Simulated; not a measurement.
**Cd4SeS3: a bulk modulus from differences**

The structure comes from a proposed guess, relaxed at this level; another structure or a mixture of phases may lie lower.

Level of theory: DFT PBE, scalar-relativistic, plane waves, PAW. Cutoff 420 eV, Γ-centred 6×6×4 mesh (16-atom cell), Gaussian smearing of 0.02 eV, no spin polarisation.

```cif
data_structure
_symmetry_space_group_name_H-M 'P 1'
_symmetry_Int_Tables_number 1
_cell_length_a 8.4834
_cell_length_b 8.4834
_cell_length_c 6.9105
_cell_angle_alpha 90.000
_cell_angle_beta 90.000
_cell_angle_gamma 120.000
_cell_volume 430.71
loop_
_atom_site_label
_atom_site_type_symbol
_atom_site_fract_x
_atom_site_fract_y
_atom_site_fract_z
_atom_site_occupancy
Cd1 Cd 0.16250 0.83750 0.37124 1
Cd2 Cd 0.16250 0.32501 0.37124 1
Cd3 Cd 0.67499 0.83750 0.37124 1
Cd4 Cd 0.33333 0.66667 0.88860 1
Cd5 Cd 0.83750 0.16250 0.87124 1
Cd6 Cd 0.32501 0.16250 0.87124 1
Cd7 Cd 0.66667 0.33333 0.38860 1
Cd8 Cd 0.83750 0.67499 0.87124 1
Se1 Se 0.33333 0.66667 0.50066 1
Se2 Se 0.66667 0.33333 0.00066 1
S1 S 0.16571 0.83429 0.99900 1
S2 S 0.16571 0.33141 0.99900 1
S3 S 0.66859 0.83429 0.99900 1
S4 S 0.83429 0.16571 0.49900 1
S5 S 0.33141 0.16571 0.49900 1
S6 S 0.83429 0.66859 0.49900 1
```

The cell was set to several volumes, with shape and atoms relaxed at each where symmetry leaves them free. Pressure is positive in compression, and energies count from the lowest row.

| row | V (Å³/atom) | P (GPa) | ΔE (meV/atom) | gap on mesh (eV) |
| --- | --- | --- | --- | --- |
| 1 | 23.689 | 8.72 | 78.1 | 1.23 |
| 2 | 24.497 | ? | ? | ? |
| 3 | 25.304 | 3.63 | 17.3 | 1.09 |
| 4 | 26.112 | 1.66 | 4.1 | 1.02 |
| 5 | 26.919 | 0.00 | 0.0 | 0.95 |
| 6 | 27.727 | -1.40 | 3.6 | 0.88 |
| 7 | 28.535 | -2.59 | 13.8 | 0.81 |
| 8 | 29.611 | -3.89 | 35.7 | 0.72 |

Problem. Find B = −V·ΔP/ΔV from rows 4 and 6 and from rows 1 and 3, and from the two its slope B′ and its value B0 at zero pressure.

Solution. Rows 4 and 6 give −(26.112 + 27.727)/2 × (-1.40 − (1.66))/(27.727 − 26.112) = 51.0 GPa at a mean pressure of 0.13 GPa. Rows 1 and 3 give −(23.689 + 25.304)/2 × (3.63 − (8.72))/(25.304 − 23.689) = 77.2 GPa at a mean pressure of 6.18 GPa. So B′ = (77.2 − 51.0)/(6.18 − (0.13)) = 4.33 and B0 = 51.0 − 4.33 × (0.13) = 50.4 GPa. A third-order Birch–Murnaghan fit to all the energies gives B0 = 50.8 GPa and B′ = 4.6.

Problem. Estimate the pressure and energy of row 2.

Solution. From row 5, V0 = 26.919 × (1 + (0.00)/50.4) = 26.919 Å³/atom. Murnaghan's form P = (B0/B′)·[(V0/V)^B′ − 1] gives (50.4/4.33) × [(26.919/24.497)^4.33 − 1] = 5.87 GPa; the computed pressure is 5.96 GPa, so the estimate is off by -0.09 GPa. The work of compression from row 3, with the mean of the two pressures, gives ΔE = 17.3 + (5.87 + 3.63)/2 × (25.304 − 24.497)/160.2 × 1000 = 41.2 meV/atom (1 eV/Å³ = 160.2 GPa); the computed value is 41.3 meV/atom.

Problem. Fit the gap against pressure through the other rows and estimate it at the computed pressure of row 2.

Solution. Over the 7 rows the mean pressure is 0.8757 GPa and the mean gap is 0.957 eV. The sums of products of deviations are S_xx = 110.4 and S_xy = 4.378, so the slope is 4.378/110.4 = 0.03966 (r = 0.98, rms misfit 0.03 eV). At 5.96 GPa the line gives 0.957 + (0.03966) × (5.96 − 0.8757) = 1.16 eV. The computed value is 1.16 eV, so the line is off by 0.00 eV, less than the largest miss among the fitted rows (0.05 eV).

Kohn–Sham gaps at this level usually fall short of measured ones. All volumes keep the k mesh of the relaxed cell. A later test with randomly moved atoms came back to the same energy, though modes that don't fit the test's cell weren't probed.

The gap widens steadily on compression, from 0.72 eV in row 8 to 1.23 eV in row 1. This fits the usual picture of tetrahedral cadmium chalcogenides: the conduction-band edge is an antibonding mix of Cd and anion s states, and shorter bonds push it up faster than the anion-p valence edge. The gap is nearly linear in volume, but because the lattice stiffens under pressure it must bend over when plotted against pressure. The straight-line fit therefore misses in a systematic way, too high at both ends and too low in between, and its exact hit at row 2 is largely a crossing of line and curve. Its slope also understates the response near zero pressure.

A B0 of about 50.4 GPa is somewhat soft beside the measured values for wurtzite CdS and CdSe, probably because PBE overestimates bond lengths in such compounds. Both binaries turn to rocksalt under modest pressure, so the most compressed rows probably describe a metastable tetrahedral branch, not the phase an experiment would find.

Wall-clock times with 16 atoms in the input, where recorded: PBE cell relaxation (2 runs), 31 s to 4.1 min each; PBE fixed-volume relaxation (7 runs), 2.1 to 4.2 min each. They ran on one thread of Intel Xeon 6975P-C (Granite Rapids). Launch command: `dft run input.yaml --threads 1 --pin off --max-ram 2560MiB --backend cpu --events-out ev --progress --plain --runs-dir out`. Each time covers all that its run computed. The hosts were shared, so the times are rough. The program was a development build.
